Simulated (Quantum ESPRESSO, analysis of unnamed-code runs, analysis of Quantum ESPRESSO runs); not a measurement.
# Cu-H pair in ZnO: local vibrational mode against experiment (Quantum ESPRESSO)

Subject: Cu-H pair in ZnO. Wanted: its local vibrational mode, in one set-up (PBE, SSSP 1.3 efficiency PBE, 32-site cell, PBE lattice, k: the single point 1/4 1/4 1/4). The model is a cell of 32 host atoms with Cu put on another atom's site and H put in between. The frequencies come from force constants among the defect atom and its neighbours, with the masses of the isotopes named. Other potentials or another program check that the number doesn't hang on one set of files.

Measured beforehand: O-H stretch, 1H: 3191.8 cm⁻¹, by IR absorption (quoted in “Hydrogen-related defects in hydrothermally grown ZnO studied by Fourier Transform Infrared Spectroscopy”, 2010, Halvard Haug, quoting earlier work (1978)). O-D stretch, 2H: 2379 cm⁻¹, by IR absorption (quoted in “Hydrogen-related defects in hydrothermally grown ZnO studied by Fourier Transform Infrared Spectroscopy”, 2010, Halvard Haug, quoting earlier work (1978)).

Program: Quantum ESPRESSO 7.5. Level of theory: Quantum ESPRESSO plane-wave DFT, PBE, SSSP 1.3 efficiency PBE potentials; relaxation of all atoms of a defect supercell. Results are calculated unless marked as measured.

## (1) The structure

The cell holds 33 atoms: 15 Zn, 16 O, 1 Cu and 1 H. Cell: a = 6.565 Å, b = 6.565 Å, c = 10.579 Å, α = 90.0°, β = 90.0°, γ = 120.0°. It derives from ZnO (space group P6_3mc). Nearest the centre at fractional (0.281, 0.562, 0.481): H33 at 0.61 Å, Cu14 at 1.09 Å, O4 at 1.63 Å, O15 at 2.29 Å, O28 at 2.30 Å, O12 at 2.30 Å, Zn6 at 2.77 Å, Zn22 at 2.78 Å.

The host's primitive cell comes from a first run (Quantum ESPRESSO plane-wave DFT, PBE, SSSP 1.3 efficiency PBE potentials; relaxation of cell and atoms of a defect-free cell): vectors of 3.282, 3.282 and 5.290 Å. That is 12.34 Å³ an atom, 3.7 % over the diffraction cell's volume. The supercell is built on it.

## (2) Relaxation, charge 0

Every later number rests on the structure around the defect, so the atoms are relaxed at the host's lattice first.

File pw.in:

```
&CONTROL
  calculation = 'relax'
  prefix = 'pwscf'
  outdir = './tmp'
  pseudo_dir = './pseudo'
  tprnfor = .true.
  disk_io = 'low'
  nstep = 70
  forc_conv_thr = 0.00039
  etot_conv_thr = 0.0001
/
&SYSTEM
  ibrav = 0
  nat = 33
  ntyp = 4
  ecutwfc = 60
  ecutrho = 480
  nbnd = 208
  occupations = 'smearing'
  smearing = 'fd'
  degauss = 0.00073499
  nosym = .true.
/
&ELECTRONS
  conv_thr = 3d-08
  electron_maxstep = 100
  mixing_beta = 0.5
/
&IONS
  ion_dynamics = 'bfgs'
/
ATOMIC_SPECIES
Zn    65.3800 Zn_pbe_v1.uspp.F.UPF
O     15.9990 O.pbe-n-kjpaw_psl.0.1.UPF
Cu    63.5460 Cu.paw.z_11.ld1.psl.v1.0.0-low.upf
H      1.0080 H.pbe-rrkjus_psl.1.0.0.UPF
CELL_PARAMETERS angstrom
   6.5647396443    0.0000000000    0.0000000000
  -3.2823698221    5.6852313552    0.0000000000
   0.0000000000    0.0000000000   10.5792497629
ATOMIC_POSITIONS crystal
Zn     0.1663935046    0.3326048050    0.2479655739
Zn     0.3322166872    0.1634089699    0.0004530528
O      0.3298804643    0.1652366560    0.1893792526
O      0.1448150266    0.2910125675    0.4303572090
Zn     0.1694645734    0.3342818318    0.7509255595
Zn     0.3335432630    0.1694719320    0.5006822864
O      0.3348279964    0.1683234807    0.6880751406
O      0.1643435153    0.3303694766    0.9388163726
Zn     0.1697593574    0.8351576220    0.2489299188
Zn     0.3320596887    0.6664860940    0.0015535688
O      0.3324364507    0.6690992906    0.1900721884
O      0.1637212588    0.8332143173    0.4402932437
Zn     0.1701295575    0.8348104335    0.7495210334
Cu     0.3695504384    0.7435245295    0.5142058293
O      0.3299898629    0.6648810347    0.6902743984
O      0.1671499223    0.8324256755    0.9414222287
Zn     0.6648186025    0.3317517621    0.2482582129
Zn     0.8301123374    0.1644159776   -0.0008338362
O      0.8317334187    0.1678043275    0.1885121867
O      0.6663508471    0.3343332402    0.4379503847
Zn     0.6644167585    0.3299854640    0.7493566560
Zn     0.8351709562    0.1678417046    0.5014184243
O      0.8305664239    0.1649250621    0.6908369191
O      0.6680398346    0.3338387926    0.9379538909
Zn     0.6701182939    0.8345128785    0.2496783715
Zn     0.8340867646    0.6683622590   -0.0018411490
O      0.8324762318    0.6650945297    0.1913814131
O      0.6675343099    0.8367132108    0.4395701209
Zn     0.6654188872    0.8346988749    0.7510792644
Zn     0.8362094277    0.6685936307    0.5008597101
O      0.8337183404    0.6690419496    0.6883882685
O      0.6698947245    0.8338533530    0.9393686378
H      0.2319151037    0.4593840351    0.4633631557
K_POINTS crystal
1
0.25 0.25 0.25 1.0
```

Command:

```sh
$ OMP_NUM_THREADS=1 mpirun -n 4 pw.x -in pw.in > pw.out
```

The program printed:

```text
This program is part of the open-source Quantum ESPRESSO suite
     for quantum simulation of materials; please cite
         "P. Giannozzi et al., J. Phys.:Condens. Matter 21 395502 (2009);
         "P. Giannozzi et al., J. Phys.:Condens. Matter 29 465901 (2017);
         "P. Giannozzi et al., J. Chem. Phys. 152 154105 (2020);
          URL
     in publications or presentations arising from this work. More details at

     file O.pbe-n-kjpaw_psl.0.1.UPF: wavefunction(s)  2P renormalized
     file Cu.paw.z_11.ld1.psl.v1.0.0-low.upf: wavefunction(s)  4S 3D renormalized

     Subspace diagonalization in iterative solution of the eigenvalue problem:
     one sub-group per band group will be used
     scalapack distributed-memory algorithm (size of sub-group:  2*  2 procs)

     --------------------
     sticks:   dense  smooth     PW     G-vecs:    dense   smooth      PW
     Min        1272     634    168               118258    41784    5776
     Max        1273     636    169               118265    41789    5785
     Sum        5089    2539    673               473047   167145   23115

     Using Slab Decomposition

     bravais-lattice index     =            0
     lattice parameter (alat)  =      12.4056  a.u.
     unit-cell volume          =    2664.5086 (a.u.)^3
     number of atoms/cell      =           33
     number of atomic types    =            4
     number of electrons       =       408.00
     number of Kohn-Sham states=          208
     kinetic-energy cutoff     =      60.0000  Ry
     charge density cutoff     =     480.0000  Ry
     scf convergence threshold =      3.0E-08
     mixing beta               =       0.5000
     number of iterations used =            8  plain     mixing
     energy convergence thresh.=      1.0E-04
     force convergence thresh. =      3.9E-04
     Exchange-correlation= PBE
                           (   1   4   3   4   0   0   0)
     nstep                     =           70

     celldm(1)=  12.405560  celldm(2)=   0.000000  celldm(3)=   0.000000
     celldm(4)=   0.000000  celldm(5)=   0.000000  celldm(6)=   0.000000

     crystal axes: (cart. coord. in units of alat)
               a(1) = (   1.000000   0.000000   0.000000 )
               a(2) = (  -0.500000   0.866025   0.000000 )
               a(3) = (   0.000000   0.000000   1.611526 )

     reciprocal axes: (cart. coord. in units 2 pi/alat)
               b(1) = (  1.000000  0.577350 -0.000000 )
               b(2) = (  0.000000  1.154701  0.000000 )
               b(3) = (  0.000000 -0.000000  0.620530 )

     PseudoPot. # 1 for Zn read from file:
     Zn_pbe_v1.uspp.F.UPF
     Pseudo is Ultrasoft, Zval = 20.0
     Generated by new atomic code, or converted to UPF format
     Using radial grid of  943 points,  6 beta functions with:
                l(1) =   0
                l(2) =   0
                l(3) =   1
                l(4) =   1
                l(5) =   2
                l(6) =   2
     Q(r) pseudized with  8 coefficients,  rinner =    1.100   1.100   1.100
                                                       1.100   1.100

     PseudoPot. # 2 for O  read from file:
     O.pbe-n-kjpaw_psl.0.1.UPF
     Pseudo is Projector augmented-wave + core cor, Zval =  6.0
     Generated using "atomic" code by A. Dal Corso  v.5.0.99 svn rev. 10869
     Shape of augmentation charge: BESSEL
     Using radial grid of 1095 points,  4 beta functions with:
                l(1) =   0
                l(2) =   0
                l(3) =   1
                l(4) =   1
     Q(r) pseudized with 0 coefficients

     PseudoPot. # 3 for Cu read from file:
     Cu.paw.z_11.ld1.psl.v1.0.0-low.upf
     Pseudo is Projector augmented-wave + core cor, Zval = 11.0
     Generated using &quot;atomic&quot; code by A. Dal Corso  v.6.3MaX
     Shape of augmentation charge: PSQ
     Using radial grid of 1199 points,  6 beta functions with:
                l(1) =   0
                l(2) =   0
                l(3) =   1
                l(4) =   1
                l(5) =   2
                l(6) =   2
     Q(r) pseudized with 0 coefficients

     PseudoPot. # 4 for H  read from file:
     H.pbe-rrkjus_psl.1.0.0.UPF
     Pseudo is Ultrasoft, Zval =  1.0
     Generated using "atomic" code by A. Dal Corso  v.5.1
     Using radial grid of  929 points,  2 beta functions with:
                l(1) =   0
                l(2) =   0
     Q(r) pseudized with 0 coefficients

     atomic species   valence    mass     pseudopotential
     Zn               20.00    65.38000     Zn( 1.00)
     O                 6.00    15.99900     O ( 1.00)
     Cu               11.00    63.54600     Cu( 1.00)
     H                 1.00     1.00800     H ( 1.00)

     No symmetry found

   Cartesian axes

     site n.     atom                  positions (alat units)
         1        Zn     tau(   1) = (   0.0000911   0.2880442   0.3996030  )
         2        Zn     tau(   2) = (   0.2505122   0.1415163   0.0007301  )
         3        O      tau(   3) = (   0.2472621   0.1430991   0.3051896  )
         4        O      tau(   4) = (  -0.0006913   0.2520243   0.6935319  )
         5        Zn     tau(   5) = (   0.0023237   0.2894966   1.2101362  )
         6        Zn     tau(   6) = (   0.2488073   0.1467670   0.8068626  )
         7        O      tau(   7) = (   0.2506663   0.1457724   1.1088511  )
         8        O      tau(   8) = (  -0.0008412   0.2861084   1.5129272  )
         9        Zn     tau(   9) = (  -0.2478195   0.7232677   0.4011571  )
        10        Zn     tau(  10) = (  -0.0011834   0.5771939   0.0025036  )
        11        O      tau(  11) = (  -0.0021132   0.5794570   0.3063063  )
        12        O      tau(  12) = (  -0.2528859   0.7215848   0.7095441  )
        13        Zn     tau(  13) = (  -0.2472757   0.7229670   1.2078728  )
        14        Cu     tau(  14) = (  -0.0022118   0.6439111   0.8286562  )
        15        O      tau(  15) = (  -0.0024507   0.5758039   1.1123953  )
        16        O      tau(  16) = (  -0.2490629   0.7209018   1.5171266  )
        17        Zn     tau(  17) = (   0.4989427   0.2873055   0.4000746  )
        18        Zn     tau(  18) = (   0.7479043   0.1423884  -0.0013437  )
        19        O      tau(  19) = (   0.7478313   0.1453228   0.3037923  )
        20        O      tau(  20) = (   0.4991842   0.2895411   0.7057685  )
        21        Zn     tau(  21) = (   0.4994240   0.2857758   1.2076079  )
        22        Zn     tau(  22) = (   0.7512501   0.1453552   0.8080489  )
        23        O      tau(  23) = (   0.7481039   0.1428293   1.1133018  )
[...]
atom    6 type  1   force =     0.00013775   -0.00001311    0.00012189
     atom    7 type  2   force =    -0.00007514   -0.00019598    0.00000101
     atom    8 type  2   force =    -0.00023442   -0.00014557    0.00009104
     atom    9 type  1   force =     0.00008529    0.00011512   -0.00032604
     atom   10 type  1   force =    -0.00005060    0.00021047   -0.00014756
     atom   11 type  2   force =     0.00005930    0.00036475   -0.00013872
     atom   12 type  2   force =     0.00013226   -0.00006044    0.00000855
     atom   13 type  1   force =     0.00001770    0.00001179    0.00009418
     atom   14 type  3   force =    -0.00007668   -0.00042547    0.00025281
     atom   15 type  2   force =     0.00021212    0.00037034    0.00014523
     atom   16 type  2   force =    -0.00017797    0.00004496    0.00011746
[...]
Total force =     0.001696     Total SCF correction =     0.000106
     Energy error            =      6.8E-06 Ry
     Gradient error          =      4.5E-04 Ry/Bohr

     number of scf cycles    =  39
     number of bfgs steps    =  38

     energy             old  =   -7805.2779970359 Ry
     energy             new  =   -7805.2780038207 Ry

     CASE: energy            _new < energy            _old

     new trust radius        =       0.0018125190 bohr
     new conv_thr            =       0.0000000003 Ry

ATOMIC_POSITIONS (crystal)
Zn               0.1587488964        0.3245902875        0.2347221342
Zn               0.3334965521        0.1623793084       -0.0004941587
O                0.3304630862        0.1594124127        0.1889746930
O                0.1535086967        0.3034297074        0.4299320767
Zn               0.1617625531        0.3342005924        0.7505478013
Zn               0.3386898948        0.1476849579        0.4999525653
O                0.3288785132        0.1706988405        0.6889832410
O                0.1642921777        0.3285126768        0.9410806070
Zn               0.1624009036        0.8266123891        0.2536321303
Zn               0.3292329212        0.6634333909       -0.0038426237
O                0.3258407238        0.6593760743        0.1865190712
O                0.1681597862        0.8252406819        0.4399225304
Zn               0.1535948798        0.8403809240        0.7517320737
Cu               0.4391646422        0.7598121886        0.5405970471
O                0.3171583762        0.6682151914        0.7050907481
O                0.1622456904        0.8318994061        0.9408420190
[...]
NEW-OLD atomic charge density approx. for the potential

     Check: negative core charge=   -0.000001

     Self-consistent Calculation

     iteration #  1     ecut=    60.00 Ry     beta= 0.50
     Davidson diagonalization with overlap
     ethr =  1.00E-06,  avg # of iterations =  3.0

     Threshold (ethr) on eigenvalues was too large:
     Diagonalizing with lowered threshold

     Davidson diagonalization with overlap
     ethr =  2.94E-10,  avg # of iterations =  6.0

     total energy              =   -7805.27800799 Ry
     estimated scf accuracy    <       0.00000150 Ry

     iteration #  2     ecut=    60.00 Ry     beta= 0.50
     Davidson diagonalization with overlap
     ethr =  3.69E-10,  avg # of iterations =  3.0

     total energy              =   -7805.27800815 Ry
     estimated scf accuracy    <       0.00000042 Ry

     iteration #  3     ecut=    60.00 Ry     beta= 0.50
     Davidson diagonalization with overlap
     ethr =  1.02E-10,  avg # of iterations =  3.0

     total energy              =   -7805.27800822 Ry
     estimated scf accuracy    <       0.00000011 Ry

     iteration #  4     ecut=    60.00 Ry     beta= 0.50
     Davidson diagonalization with overlap
     ethr =  2.60E-11,  avg # of iterations =  5.0

     total energy              =   -7805.27800823 Ry
     estimated scf accuracy    <       0.00000006 Ry

     iteration #  5     ecut=    60.00 Ry     beta= 0.50
     Davidson diagonalization with overlap
     ethr =  1.46E-11,  avg # of iterations =  5.0

     total energy              =   -7805.27800824 Ry
     estimated scf accuracy    <          8.0E-09 Ry

     iteration #  6     ecut=    60.00 Ry     beta= 0.50
     Davidson diagonalization with overlap
     ethr =  1.95E-12,  avg # of iterations =  4.0

     total energy              =   -7805.27800824 Ry
     estimated scf accuracy    <          8.8E-10 Ry

     iteration #  7     ecut=    60.00 Ry     beta= 0.50
     Davidson diagonalization with overlap
     ethr =  2.16E-13,  avg # of iterations =  3.0

     End of self-consistent calculation

          k = 0.2500 0.4330 0.1551 ( 20915 PWs)   bands (ev):

  -115.5161-115.3671-115.3508-115.3474-115.2845-115.2555-115.2447-115.2295
  -115.2272-115.2216-115.2140-115.2060-115.1344-115.1027-115.0941 -69.7525
[...]
3.8923   3.9215   3.9458   3.9652   4.0014   4.0314   4.0758   4.1053
     4.3169   4.3597   4.3875   4.4396   4.5174   4.5571   4.6639   4.7756
     4.8744   4.9569   5.1647   5.2130   5.2267   5.2927   5.3252   5.5348
     5.6441   5.7550   5.7852   5.9744   6.0302   6.0638   6.1357   6.2028
     6.2167   6.2550   6.3269   6.3867   6.4104   6.4539   6.5777   6.6710
     6.6930   6.7625   6.8685   6.9127   6.9788   7.0102   7.1275   7.1637
     7.1836   7.2650   7.2985   7.3166   7.4057   7.5685   7.6296   7.8816
     8.0557   8.3964   8.8314   9.0698  11.0562  11.9928  12.3541  12.4414

     the Fermi energy is    10.5389 ev

!    total energy              =   -7805.27800824 Ry
     estimated scf accuracy    <          8.2E-11 Ry
     smearing contrib. (-TS)   =       0.00000000 Ry
     internal energy E=F+TS    =   -7805.27800824 Ry

     The total energy is F=E-TS. E is the sum of the following terms:
     one-electron contribution =   -6265.75849029 Ry
     hartree contribution      =    3309.80345839 Ry
     xc contribution           =    -798.75556524 Ry
     ewald contribution        =   -3808.47124068 Ry
     one-center paw contrib.   =    -242.09617042 Ry

     convergence has been achieved in   7 iterations

     Forces acting on atoms (cartesian axes, Ry/au):

[...]
atom   26 type  1   force =     0.00000529   -0.00000948    0.00014654
     atom   27 type  2   force =     0.00009141   -0.00003021   -0.00033891
     atom   28 type  2   force =    -0.00003635   -0.00031996    0.00026989
     atom   29 type  1   force =     0.00006772    0.00000727   -0.00013949
     atom   30 type  1   force =     0.00019073   -0.00009418    0.00005915
     atom   31 type  2   force =     0.00005733   -0.00015105    0.00012892
     atom   32 type  2   force =    -0.00004194    0.00030245    0.00002433
     atom   33 type  4   force =     0.00015187   -0.00000006    0.00033176

     Total force =     0.001553     Total SCF correction =     0.000067
     Energy error            =      4.4E-06 Ry
     Gradient error          =      3.8E-04 Ry/Bohr

     bfgs converged in  40 scf cycles and  39 bfgs steps
     (criteria: energy <  1.0E-04 Ry, force <  3.9E-04 Ry/Bohr)

     End of BFGS Geometry Optimization

     Final energy             =   -7805.2780082418 Ry

     File ./tmp/pwscf.bfgs deleted, as requested
Begin final coordinates

ATOMIC_POSITIONS (crystal)
[...]
Zn               0.8316107427        0.6627370321        0.0005617774
O                0.8306476785        0.6640923881        0.1891379538
O                0.6909036378        0.8476349427        0.4284476847
Zn               0.6625918585        0.8370263346        0.7530213566
Zn               0.8420223099        0.6703550228        0.4985934569
O                0.8260717302        0.6696640606        0.6897901348
O                0.6643915787        0.8304500024        0.9413960889
H                0.2436094344        0.4731416691        0.4541205756
End final coordinates

=------------------------------------------------------------------------------=
   JOB DONE.
=------------------------------------------------------------------------------=
```

Run time: 43 min. Hardware: 4 MPI ranks of Arm Neoverse V1, shared host; peak memory 2.5 GiB.

(Continued in part 2 of 2.)

[Logs are printed without paths, hosts, clocks, repeated set-up lines and the standing remarks that a program may print on its own settings, such as how far it seeks lower states.]

[Hosts, paths, dates, database ids (printed as entryN), source tags and the programs' standing remarks are cut or masked in the printed files.]

[For some hosts the program warned that the k-mesh of the response run may be too coarse for force constants and the static dielectric constant; such warnings are not shown here.]
